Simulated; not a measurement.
Start of a relaxation of ZrTi3N4:

Space group P4/mmm (No. 123). a = 3.291 Å, b = 3.291 Å, c = 9.309 Å, α = 90.00°, β = 90.00°, γ = 90.00°
```
atom  site  symmetry       x       y       z
  Zr    1a     4/mmm  0.0000  0.0000  0.0000
  Ti    1b     4/mmm  0.0000  0.0000  0.5000
  Ti    2h       4mm  0.5000  0.5000  0.2500
   N    2g       4mm  0.0000  0.0000  0.7500
   N    1d     4/mmm  0.5000  0.5000  0.5000
   N    1c     4/mmm  0.5000  0.5000  0.0000
```

Theory: DFT PBE, scalar-relativistic, plane waves, PAW. Cutoff 420 eV, Gaussian smearing, Γ-centred meshes. Cell and atoms relax first on a coarse mesh and then on a finer one. In between, the cell is made exact in the group found at 0.06 Å. In metals the finer mesh still leaves noise of several meV/atom or more. The steps can't lower the symmetry of their start. Collinear spin, starting moments Ti 1.0 (×3) μB; they died out on the coarse mesh, so the last step has no spin.

A guess keeps its type if space group and coordination stay and the shape of the cell changes little (axis ratios within about 15 %, angles within 6°); the volume may change.

Task: Does it keep its structure type, or change into something else?

Result: It keeps its type. The symmetry stays P4/mmm (No. 123). The volume per atom shrinks by 18.0 %, from 12.6 to 10.3 Å³. The shortest distance goes from 2.33 Å (Ti–N and Zr–N) to 2.06 Å (Ti–N). The ratio c/a of the conventional cell changes by a factor of 1.00. Counting neighbours within 15 % of an atom's shortest distance, the start has N 6, Ti 6, Zr 6 and the end N 6, Ti 6, Zr 6.

The last run used a 12×12×6 mesh (in the run's order of axes) for its 8-atom cell and Gaussian smearing of 0.10 eV. A structure relaxed within its symmetry needn't be a true minimum.

Wall time of the runs with 8 atoms in the input, where recorded: PBE single point, 10 s; PBE cell relaxation (2 runs), 50 s each. They ran on one thread of AMD EPYC 9R45 (Zen 5). Launch command: `dft run input.yaml --threads 1 --pin off --max-ram 2560MiB --backend cpu --events-out ev --progress --plain --runs-dir out`. This isn't a like-for-like benchmark. The hosts were shared, so the times are rough. The program was a development build.
